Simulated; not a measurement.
# Mg3ZnO4 (I4/mmm) at 2 levels of theory

One geometry, relaxed with PBE; plane waves with PAW potentials, scalar-relativistic. No spin polarisation. Gaps are the least over mesh and band path; pressure is positive in compression.

```
CELL_PARAMETERS angstrom
-2.13532 2.13532 4.28173
2.13532 -2.13532 4.28173
2.13532 2.13532 -4.28173
ATOMIC_POSITIONS crystal
Mg 0.50000 0.50000 0.00000
Mg 0.25000 0.75000 0.50000
Mg 0.75000 0.25000 0.50000
Zn 0.00000 0.00000 0.00000
O 0.74535 0.74535 0.00000
O 0.25465 0.25465 0.00000
O 0.00000 0.50000 0.50000
O 0.50000 0.00000 0.50000
```

```csv
level,cutoff (eV),k mesh,gap (eV),pressure (GPa)
PBE,420,10×10×10,2.37,0.0
```

Problem. What comes out on the same cell with PBEsol?

Solution.
```tsv
level	cutoff (eV)	k mesh	gap (eV)	pressure (GPa)
PBEsol	420	10×10×10	2.28	-5.1
```

It was reached by relaxing an invented guess, and it needn't be the stable form of this composition.

Run times: 4 of the runs behind this (inputs of 8 atoms) needed 19 s to 2.2 min of wall time each, on one thread of Intel Xeon at 2.7 GHz. The hosts were shared, and the program was a development build.
